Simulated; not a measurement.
## What DFT gives for HfNiOs

```
Os Hf Ni
1.0
     6.26390   -0.27119    0.13138
    -0.16079    3.79151   -0.07201
     0.15057   -0.13919    7.30354
Os Hf Ni
4 4 4
Direct
  0.75056 0.23916 0.62421
  0.74377 0.75133 0.12396
  0.24746 0.26288 0.87570
  0.24486 0.74890 0.38440
  0.02583 0.25487 0.17679
  0.47482 0.76187 0.67857
  0.53418 0.25698 0.32373
  0.97596 0.74455 0.82113
  0.14441 0.24989 0.56102
  0.35384 0.74242 0.05666
  0.64852 0.25900 0.93438
  0.84717 0.75973 0.43732
```

Single point with PBE, no spin polarisation. Cutoff 420 eV, PAW datasets, 3×5×3 (shifted by 0.5, 0.5, 0.5 steps) k mesh, fermi-dirac filling (width 0.1 eV).

**Question.** Is it stable against the elements?

**Answer.** 0.04 eV an atom against the elements' usual phases (free molecules for gases, crystals otherwise, with no correction for O₂ or N₂), too near zero to call. Relaxing would lower it.

**Question.** What do density and ELF say about some of the short contacts?

**Answer.** Os–Ni at 2.28 Å: least valence density 0.68 e/Å³ and ELF 0.28 there. Os–Hf at 2.43 Å: least valence density 0.70 e/Å³ and ELF 0.32 there. Ni–Ni at 2.68 Å: least valence density 0.28 e/Å³ and ELF 0.26 there. Both are smooth PAW fields, read partly inside the augmentation spheres.

**Question.** What happens at the Fermi level?

**Answer.** It is a metal, with about 10 states/eV a cell as the mean within 0.25 eV of the Fermi level, mostly Os d (40 %), Ni d (37 %) and Hf d (15 %).

**Question.** What does the stress say?

**Answer.** The pressure is 29.1 GPa (compression positive), so with the atoms held at these fractions the cell would first expand; the forces are large, so a full relaxation may end otherwise. The principal stresses 16.6, 29.2, 41.3 GPa differ, so its shape would change too.

**Question.** Which element gives electrons and which takes them?

**Answer.** Bader charges in e: Hf +1.51, Ni -0.29 to -0.26, Os -1.27 to -1.20. In the mean Hf gives up most and Os takes most.

Origin: a cell with some sites substituted, so it need not be a known compound. Caveats: no spin polarisation, so a magnetic state may lie lower; the k mesh is coarse if the cell is a metal; atoms or cell far from equilibrium.

Timing: the run behind this (12 atoms in its input) took 3.9 min on 2 threads (processor not recorded). The program was a development build.
